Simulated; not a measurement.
Theory: DFT PBE, scalar-relativistic, plane waves, PAW. All cells share a 420 eV cutoff and Γ-centred k meshes spaced at most about 0.3 Å⁻¹ (about 0.25 or finer for metals, 2π included). No spin polarisation.

Temperature and zero-point effects are left out.

Question: Order these relaxed structures of HfH₃Cl by energy, lowest first, with the energy over the lowest of them.
1. Space group P4mm (No. 99), tetragonal, a = 3.503 Å, c = 4.224 Å. Around Hf lie 5 H at 1.95–2.03 Å, 1 H at 2.20 Å and 4 Cl at 2.75 Å; H on a site of symmetry 2mm has 2 Hf at 1.95 Å, 2 H at 2.10 Å, 4 H at 2.48 Å and 4 Cl at 2.71–2.78 Å; H on a site of symmetry 4mm has 1 Hf at 2.03 Å, 4 H at 2.10 Å, 1 Hf at 2.20 Å and 4 Cl at 2.67 Å; Cl is surrounded by 12 H at 2.67–2.78 Å and 4 Hf at 2.75 Å.
2. Space group Cmcm (No. 63), orthorhombic, a = 3.428 Å, b = 12.604 Å, c = 7.077 Å. Around Hf lie 6 H at 2.01 Å and 2 Cl at 2.53 Å; around H on a site of symmetry m2m lie 2 Hf at 2.01 Å, 4 H at 2.17 Å and 1 Cl at 2.76 Å; H on a site of symmetry m has 2 Hf at 2.01 Å, 3 H at 2.11–2.17 Å, 1 H at 2.66 Å and 2 Cl at 2.92 Å; Cl has 2 Hf at 2.53 Å, 1 H at 2.76 Å and 4 H at 2.92 Å.
3. Space group P4mm (No. 99), tetragonal, a = 3.375 Å, c = 5.296 Å. Hf is surrounded by 1 H at 1.79 Å, 4 H at 1.92 Å and 4 Cl at 2.78 Å; H on a site of symmetry 2mm is surrounded by 2 H at 1.90 Å, 2 Hf at 1.92 Å, 4 H at 2.39 Å and 2 Cl at 2.90 Å; around H on a site of symmetry 4mm lie 1 Hf at 1.79 Å, 4 H at 1.90 Å and 4 Cl at 3.16 Å; Cl is surrounded by 4 Hf at 2.78 Å, 4 H at 2.90 Å and 4 H at 3.16 Å.

Answer: 3 (0 meV/atom), 1 (15 meV/atom), 2 (35 meV/atom). Counting Cl or H atoms around Hf (for each partner element, those within 1.25 times its shortest distance or 1.15 times the sum of covalent radii, where it is the nearest in units of that sum or under 1.3): cell 3 has Hf 9; cell 1 has Hf 10; cell 2 has Hf 8. Origin: cell 1 and cell 2, invented; cell 3, invented, then shaken at random and relaxed again. The lowest form computed isn't among them: it has space group P-3m1 (No. 164), 12.3 Å³/atom and lies 42 meV/atom below the best shown.

For metals, differences of a few meV/atom aren't resolved. Weakly bound directions are ill-defined at this level, which has no dispersion term (P4mm at 12.1 Å³/atom, Cmcm), and this can change margins and order among such cells. Spin–orbit coupling, which can matter for Hf, is left out. With hydrogen, zero-point motion can shift such differences by 10 meV/atom or more. Cells relaxed within their symmetry can be saddle points. Some types were kept out of the candidates beforehand, so the set may lack a known form.
